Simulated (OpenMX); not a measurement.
# ZrB (Cmmm) in OpenMX: notebook

One crystal, ZrB, is run at these levels: PBE; tasks: band structure.

All numbers are computed with OpenMX 3.8.5; they aren't measurements. Logs are shortened: lines on timing, memory, paths and dates and some standing lists are left out, and cuts for length are marked.

## Step 1: The structure

The structure is orthorhombic, space group Cmmm (No. 65). The conventional cell has a = 3.923 Å, b = 3.971 Å, c = 4.014 Å, α = 90.00°, β = 90.00°, γ = 90.00°. Zr (site symmetry mmm) is surrounded by 4 B at 1.96 to 1.99 Å. B (site symmetry mmm) is surrounded by 4 Zr at 1.96 to 1.99 Å.

The cell was built by a generator and needn't be a form met in nature.

## Step 2: Band structure, PBE, non-collinear spin, zero start

Contents of ZrB.dat:

```
System.CurrrentDirectory             ./
System.Name                          ZrB
DATA.PATH                            ./DFT_DATA13
level.of.stdout                      1
level.of.fileout                     0
Species.Number                       2
<Definition.of.Atomic.Species
  Zr  Zr7.0-s3p2d2           Zr_PBE13
  B   B7.0-s2p2d1            B_PBE13
Definition.of.Atomic.Species>

Atoms.Number                         2
Atoms.SpeciesAndCoordinates.Unit     FRAC
<Atoms.SpeciesAndCoordinates
    1  Zr    0.0000000000    0.0000000000    0.5000000000   6.000  6.000     0.00    0.00    0.00    0.00  0  off
    2  B     0.5000000000    0.5000000000    0.5000000000   1.500  1.500     0.00    0.00    0.00    0.00  0  off
Atoms.SpeciesAndCoordinates>

Atoms.UnitVectors.Unit               Ang
<Atoms.UnitVectors
     1.9614334600   -1.9857162700    0.0000000000
     1.9614334600    1.9857162700    0.0000000000
     0.0000000000    0.0000000000    4.0139456300
Atoms.UnitVectors>

scf.XcType                           GGA-PBE
scf.SpinPolarization                 nc
scf.ElectronicTemperature            580.226
scf.energycutoff                     400.0
scf.maxIter                          100
scf.EigenvalueSolver                 band
scf.Kgrid                            7 7 5
scf.Mixing.Type                      rmm-diisk
scf.Init.Mixing.Weight               0.05
scf.Min.Mixing.Weight                0.001
scf.Max.Mixing.Weight                0.3
scf.Mixing.History                   25
scf.Mixing.StartPulay                8
scf.criterion                        1.0e-7
MD.Type                              nomd
Band.dispersion                      on
Band.Nkpath                          12
<Band.kpath
    8   0.000000  0.000000  0.000000    0.493923  0.493923  0.000000  G X
    6   0.493923  0.493923  0.000000    0.000000  0.500000  0.000000  X S
    4   0.000000  0.500000  0.000000    0.000000  0.500000  0.500000  S R
    6   0.000000  0.500000  0.500000    0.493923  0.493923  0.500000  R A
    8   0.493923  0.493923  0.500000    0.000000  0.000000  0.500000  A Z
    4   0.000000  0.000000  0.500000    0.000000  0.000000  0.000000  Z G
    8   0.000000  0.000000  0.000000   -0.500000  0.500000  0.000000  G Y
    4  -0.500000  0.500000  0.000000   -0.493923  0.506077  0.000000  Y X1
    4  -0.493923  0.506077  0.000000   -0.493923  0.506077  0.500000  X1 A1
    4  -0.493923  0.506077  0.500000   -0.500000  0.500000  0.500000  A1 T
    4  -0.500000  0.500000  0.500000   -0.500000  0.500000  0.000000  T Y
    8   0.000000  0.000000  0.500000   -0.500000  0.500000  0.500000  Z T
Band.kpath>
```

Potentials or basis: OpenMX 2013 PBE set, Zr7.0-s3p2d2, B7.0-s2p2d1, grid cutoff 400 Ry.

Launch:

```sh
$ openmx ZrB.dat -nt 1 > ZrB.std
```

ZrB.out:

```text
Required cutoff energy (Ryd) for 3D-grids = 400.0000
      Used cutoff energy (Ryd) for 3D-grids = 434.6606, 434.6606, 395.2224
  Num. of grids of a-, b-, and c-axes = 35, 35, 48

  Num.Grid1.    35
  Num.Grid2.    35
  Num.Grid3.    48

  Cell_Volume =    211.003064296941 (Bohr^3)
  GridVol     =      0.003588487488 (Bohr^3)
  Cell vectors (bohr) of the grid cell (gtv)
    gtv_a =  0.105902050978, -0.107213132610,  0.000000000000
    gtv_b =  0.105902050978,  0.107213132610,  0.000000000000
    gtv_c =  0.000000000000,  0.000000000000,  0.158026195287
    |gtv_a| =  0.150698043138
    |gtv_b| =  0.150698043138
    |gtv_c| =  0.158026195287

***********************************************************

***********************************************************
                  SCF history at MD= 1
***********************************************************

   SCF=   1  NormRD=  1.000000000000  Uele= -14.698668809639
   SCF=   2  NormRD=  3.009955447705  Uele= -14.618542263495
   SCF=   3  NormRD=  2.984378372431  Uele= -14.613223526494
   SCF=   4  NormRD=  1.494021168709  Uele= -14.309212097893
   SCF=   5  NormRD=  0.825983224047  Uele= -14.094637457541
   SCF=   6  NormRD=  0.464284785587  Uele= -13.955041899575
   SCF=   7  NormRD=  0.292248703506  Uele= -13.874062239860
   SCF=   8  NormRD=  0.112390725401  Uele= -13.827844527199
   SCF=   9  NormRD=  0.017989531506  Uele= -13.765337823354
   SCF=  10  NormRD=  0.005453462024  Uele= -13.766627757588
   SCF=  11  NormRD=  0.000619181492  Uele= -13.765000510266
   SCF=  12  NormRD=  0.000049906990  Uele= -13.765046784320
   SCF=  13  NormRD=  0.000007492802  Uele= -13.765033280179
   SCF=  14  NormRD=  0.000000589075  Uele= -13.765032448733
   SCF=  15  NormRD=  0.000000111881  Uele= -13.765032621601
   SCF=  16  NormRD=  0.000000022657  Uele= -13.765032642457

***********************************************************
        Total energy (Hartree) at MD = 1
***********************************************************

  Uele.        -13.765032642457

  Ukin.         17.587311235968
  UH0.        -665.933105357484
  UH1.           0.070549691883
  Una.         -30.947384349601
  Unl.           8.554780486225
  Uxc0.         -4.570123416729
  Uxc1.         -4.570123416729
  Ucore.       628.691195035508
  Uhub.          0.000000000000
  Ucs.           0.000000000000
  Uzs.           0.000000000000
  Uzo.           0.000000000000
  Uef.           0.000000000000
  UvdW           0.000000000000
  Utot.        -51.116900090959

  Note:
[... 19 lines left out ...]
  (see also PRB 72, 045121(2005) for the energy contributions)

  Chemical potential (Hartree)      -0.253719237481

***********************************************************
           Eigenvalues (Hartree) of SCF KS-eq.
***********************************************************

   Chemical Potential (Hatree) =  -0.25371923748052
   Number of States            =  15.00000000000010
   Eigenvalues

   kloop=0
   k1=  -0.42857 k2=  -0.42857 k3=  -0.40000

    1   -1.97878839884836
    2   -1.97878839884835
    3   -1.23586042085345
    4   -1.23586042085345
    5   -1.23450838610999
    6   -1.23450838610999
[... 22 lines left out ...]
   29    0.32291381280646
   30    0.32291381280646
   [... 34 higher levels ...]

   kloop=1
   k1=  -0.42857 k2=  -0.42857 k3=  -0.20000

    1   -1.97881700314178
    2   -1.97881700314178
    3   -1.23602697361956
    4   -1.23602697361956
    5   -1.23467372852022
    6   -1.23467372852022
[... 22 lines left out ...]
   29    0.28773482795695
   30    0.28773482795695
   [... 34 higher levels ...]

   [... 120 further k-points ...]

   kloop=122
   k1=   0.00000 k2=  -0.00000 k3=   0.00000

    1   -1.99756588993938
    2   -1.99756588993938
    3   -1.20053318514616
    4   -1.20053318514616
    5   -1.17589887090409
    6   -1.17589887090409
[... 22 lines left out ...]
   29    0.37919730177156
   30    0.37919730177156
   [... 34 higher levels ...]

   [... 121 further k-points ...]

   kloop=244
   k1=   0.42857 k2=   0.42857 k3=   0.40000

    1   -1.97878839900639
    2   -1.97878839900638
    3   -1.23586041830688
    4   -1.23586041830688
    5   -1.23450838353329
    6   -1.23450838353329
[... 22 lines left out ...]
   29    0.32291507314574
   30    0.32291507314574
   [... 34 higher levels ...]

***********************************************************
                   Mulliken populations
***********************************************************

   Total spin moment (muB)   0.000000000   Angles (Deg) 90.000000000   0.000000000

               Up       Down      Sum      Diff        theta      phi
    1   Zr   6.19290  6.19290  12.38580   0.00000    90.00000    0.00000
    2    B   1.30710  1.30710   2.61420   0.00000    90.00000    0.00000

 Sum of MulP: up   =     7.50000 down          =     7.50000
              total=    15.00000 ideal(neutral)=    15.00000

  Decomposed Mulliken populations

    1   Zr          Up spin      Down spin     Sum           Diff           Angles(Deg)
            multiple
  s           0    0.998883983  0.998883983   1.997767966   0.000000000    90.0000    0.0000
   sum over m      0.998883983  0.998883983   1.997767966   0.000000000
  s           1    0.354687248  0.354687248   0.709374496   0.000000000    90.0000    0.0000
   sum over m      0.354687248  0.354687248   0.709374496   0.000000000
  s           2    0.024589293  0.024589293   0.049178586   0.000000000    90.0000    0.0000
   sum over m      0.024589293  0.024589293   0.049178586   0.000000000
   sum over m+mul  1.378160524  1.378160524   2.756321047   0.000000000
  px          0    0.980456677  0.980456677   1.960913353   0.000000000    90.0000    0.0000
  py          0    0.983858607  0.983858607   1.967717214   0.000000000    90.0000    0.0000
  pz          0    1.002691062  1.002691062   2.005382124   0.000000000    90.0000    0.0000
   sum over m      2.967006346  2.967006346   5.934012692   0.000000000
  px          1    0.089492053  0.089492053   0.178984106   0.000000000    90.0000    0.0000
  py          1    0.091472796  0.091472796   0.182945593   0.000000000    90.0000    0.0000
  pz          1    0.055355642  0.055355642   0.110711284   0.000000000    90.0000    0.0000
   sum over m      0.236320492  0.236320492   0.472640983   0.000000000
   sum over m+mul  3.203326837  3.203326837   6.406653675   0.000000000
  d3z^2-r^2   0    0.204707730  0.204707730   0.409415461   0.000000000    90.0000    0.0000
  dx^2-y^2    0    0.487422601  0.487422601   0.974845203   0.000000000    90.0000    0.0000
  dxy         0    0.407910609  0.407910609   0.815821218   0.000000000    90.0000    0.0000
  dxz         0    0.254771560  0.254771560   0.509543120   0.000000000    90.0000    0.0000
  dyz         0    0.249540594  0.249540594   0.499081189   0.000000000    90.0000    0.0000
   sum over m      1.604353096  1.604353096   3.208706191   0.000000000
  d3z^2-r^2   1    0.002072453  0.002072453   0.004144905   0.000000000    90.0000    0.0000
  dx^2-y^2    1    0.017531171  0.017531171   0.035062342   0.000000000    90.0000    0.0000
  dxy         1    0.000130614  0.000130614   0.000261228   0.000000000    90.0000    0.0000
  dxz         1   -0.006230117 -0.006230117  -0.012460234   0.000000000    90.0000    0.0000
  dyz         1   -0.006445590 -0.006445590  -0.012891180   0.000000000    90.0000    0.0000
   sum over m      0.007058531  0.007058531   0.014117062   0.000000000
   sum over m+mul  1.611411626  1.611411626   3.222823253   0.000000000

    2    B          Up spin      Down spin     Sum           Diff           Angles(Deg)
            multiple
  s           0    0.310204532  0.310204532   0.620409064   0.000000000    90.0000    0.0000
   sum over m      0.310204532  0.310204532   0.620409064   0.000000000
  s           1    0.021758745  0.021758745   0.043517490   0.000000000    90.0000    0.0000
   sum over m      0.021758745  0.021758745   0.043517490   0.000000000
   sum over m+mul  0.331963277  0.331963277   0.663926554   0.000000000
  px          0    0.202040290  0.202040290   0.404080579   0.000000000    90.0000    0.0000
  py          0    0.214098936  0.214098936   0.428197872   0.000000000    90.0000    0.0000
  pz          0    0.432443160  0.432443160   0.864886319   0.000000000    90.0000    0.0000
   sum over m      0.848582385  0.848582385   1.697164771   0.000000000
  px          1    0.029166306  0.029166306   0.058332613   0.000000000    90.0000    0.0000
  py          1    0.026270773  0.026270773   0.052541547   0.000000000    90.0000    0.0000
  pz          1   -0.002578319 -0.002578319  -0.005156638   0.000000000    90.0000    0.0000
   sum over m      0.052858761  0.052858761   0.105717522   0.000000000
   sum over m+mul  0.901441146  0.901441146   1.802882292   0.000000000
  d3z^2-r^2   0    0.011696261  0.011696261   0.023392523   0.000000000    90.0000    0.0000
  dx^2-y^2    0    0.021811215  0.021811215   0.043622431   0.000000000    90.0000    0.0000
  dxy         0    0.027532918  0.027532918   0.055065837   0.000000000    90.0000    0.0000
  dxz         0    0.006237206  0.006237206   0.012474411   0.000000000    90.0000    0.0000
  dyz         0    0.006418988  0.006418988   0.012837977   0.000000000    90.0000    0.0000
   sum over m      0.073696589  0.073696589   0.147393178   0.000000000
   sum over m+mul  0.073696589  0.073696589   0.147393178   0.000000000

***********************************************************
                     Orbital moments
***********************************************************

   Total Orbital Moment (muB)   0.000000000   Angles  (Deg) 90.000000000   0.000000000

          Orbital moment (muB)   theta (Deg)  phi (Deg)
    1   Zr   0.00000            90.00000    0.00000
    2    B   0.00000            90.00000    0.00000

  Decomposed Orbital Moments

    1   Zr         Orbital Moment(muB)    Angles (Deg)
            multiple
  s           0    0.000000000           90.0000    0.0000
   sum over m      0.000000000           90.0000    0.0000
  s           1    0.000000000           90.0000    0.0000
   sum over m      0.000000000           90.0000    0.0000
  s           2    0.000000000           90.0000    0.0000
   sum over m      0.000000000           90.0000    0.0000
  px          0    0.000000000           90.0000    0.0000
  py          0    0.000000000           90.0000    0.0000
  pz          0    0.000000000           90.0000    0.0000
   sum over m      0.000000000           90.0000    0.0000
  px          1    0.000000000           90.0000    0.0000
  py          1    0.000000000           90.0000    0.0000
  pz          1    0.000000000           90.0000    0.0000
   sum over m      0.000000000           90.0000    0.0000
  d3z^2-r^2   0    0.000000000           90.0000    0.0000
  dx^2-y^2    0    0.000000000           90.0000    0.0000
  dxy         0    0.000000000           90.0000    0.0000
  dxz         0    0.000000000           90.0000    0.0000
  dyz         0    0.000000000           90.0000    0.0000
   sum over m      0.000000000           90.0000    0.0000
  d3z^2-r^2   1    0.000000000           90.0000    0.0000
  dx^2-y^2    1    0.000000000           90.0000    0.0000
  dxy         1    0.000000000           90.0000    0.0000
  dxz         1    0.000000000           90.0000    0.0000
  dyz         1    0.000000000           90.0000    0.0000
   sum over m      0.000000000           90.0000    0.0000

    2    B         Orbital Moment(muB)    Angles (Deg)
            multiple
  s           0    0.000000000           90.0000    0.0000
   sum over m      0.000000000           90.0000    0.0000
  s           1    0.000000000           90.0000    0.0000
   sum over m      0.000000000           90.0000    0.0000
  px          0    0.000000000           90.0000    0.0000
  py          0    0.000000000           90.0000    0.0000
  pz          0    0.000000000           90.0000    0.0000
   sum over m      0.000000000           90.0000    0.0000
  px          1    0.000000000           90.0000    0.0000
  py          1    0.000000000           90.0000    0.0000
  pz          1    0.000000000           90.0000    0.0000
   sum over m      0.000000000           90.0000    0.0000
  d3z^2-r^2   0    0.000000000           90.0000    0.0000
  dx^2-y^2    0    0.000000000           90.0000    0.0000
  dxy         0    0.000000000           90.0000    0.0000
  dxz         0    0.000000000           90.0000    0.0000
  dyz         0    0.000000000           90.0000    0.0000
   sum over m      0.000000000           90.0000    0.0000

***********************************************************
       xyz-coordinates (Ang) and forces (Hartree/Bohr)
***********************************************************

<coordinates.forces
  2
    1    Zr     0.00000   0.00000   2.00697   0.000000000056 -0.000000000000 -0.000000000000
    2     B     1.96143   0.00000   2.00697  -0.000000000056 -0.000000000000  0.000000000000
coordinates.forces>

***********************************************************
       Fractional coordinates of the final structure
***********************************************************

     1     Zr     0.00000000000000   0.00000000000000   0.50000000000000
     2      B     0.50000000000000   0.50000000000000   0.50000000000000
```

It took 2.5 min on 1 thread of Arm Neoverse V2, shared host; peak memory 0.89 GiB.

What came out:

```
Free energy             : -1390.9696 eV
Band gap along the path : none (metal or under the smearing width)
Net moment              : 0.00 μB per cell
```

Levels at the corners of the path, in eV from the Fermi level:
```
point  band 12  band 13  band 14  band 15  band 16  band 17
    Γ    -2.22    -1.93    -1.93     0.51     0.51     4.74
    X     0.60     0.65     0.65     2.32     2.32     2.69
    S    -3.05    -2.86    -2.86    -2.36    -2.36     0.59
    R    -4.19    -2.83    -2.83    -1.67    -1.67     3.90
    A    -0.37    -0.30    -0.30     1.27     1.27     3.41
    Z    -2.59    -2.14    -2.14     2.73     2.73     4.35
    Γ    -2.22    -1.93    -1.93     0.51     0.51     4.74
    Y     0.60     0.66     0.66     2.31     2.31     2.69
   X1     0.60     0.65     0.65     2.32     2.32     2.69
   A1    -0.37    -0.30    -0.30     1.27     1.27     3.41
    T    -0.37    -0.28    -0.28     1.25     1.25     3.42
  Y|Z     0.60     0.66     0.66     2.31     2.31     2.69
    T    -0.37    -0.28    -0.28     1.25     1.25     3.42
```

Caveat: the basis of atomic orbitals isn't converged, which shifts pressures, moduli and gaps.

## Step 3: Band structure, PBE, non-collinear spin, zero start, spin-orbit coupling

Changes to ZrB.dat since step 2:

```diff
@@ -27,2 +27,3 @@
 scf.SpinPolarization                 nc
+scf.SpinOrbit.Coupling               on
 scf.ElectronicTemperature            580.226
```

Potentials or basis: OpenMX 2013 PBE set, Zr7.0-s3p2d2, B7.0-s2p2d1, grid cutoff 400 Ry.

Launch:

```sh
$ openmx ZrB.dat -nt 1 > ZrB.std
```

Wall time 2.7 min (1 thread of Arm Neoverse V2, shared host); peak memory 0.9 GiB.

The run converged. Its results:

```
Band gap along the path : none (metal or under the smearing width)
Net moment              : 0.00 μB per cell
```

Levels at the corners of the path, in eV from the Fermi level:
```csv
point,band 11,band 12,band 13,band 14,band 15,band 16,band 17,band 18
Γ,-2.22,-2.22,-1.93,-1.93,0.51,0.51,4.72,4.72
X,0.59,0.59,0.66,0.66,2.32,2.32,2.69,2.69
S,-3.06,-3.06,-2.86,-2.86,-2.35,-2.35,0.59,0.59
R,-4.19,-4.19,-2.83,-2.83,-1.66,-1.66,3.90,3.90
A,-0.38,-0.38,-0.29,-0.29,1.27,1.27,3.29,3.29
Z,-2.59,-2.59,-2.15,-2.15,2.72,2.72,4.34,4.34
Γ,-2.22,-2.22,-1.93,-1.93,0.51,0.51,4.72,4.72
Y,0.59,0.59,0.67,0.67,2.31,2.31,2.69,2.69
X1,0.59,0.59,0.66,0.66,2.32,2.32,2.69,2.69
A1,-0.38,-0.38,-0.29,-0.29,1.27,1.27,3.29,3.29
T,-0.38,-0.38,-0.28,-0.28,1.25,1.25,3.30,3.30
Y|Z,0.59,0.59,0.67,0.67,2.31,2.31,2.69,2.69
T,-0.38,-0.38,-0.28,-0.28,1.25,1.25,3.30,3.30
```

Caveat: total energies with and without spin-orbit coupling shouldn't be compared in this program; the basis of atomic orbitals isn't converged, which shifts pressures, moduli and gaps.
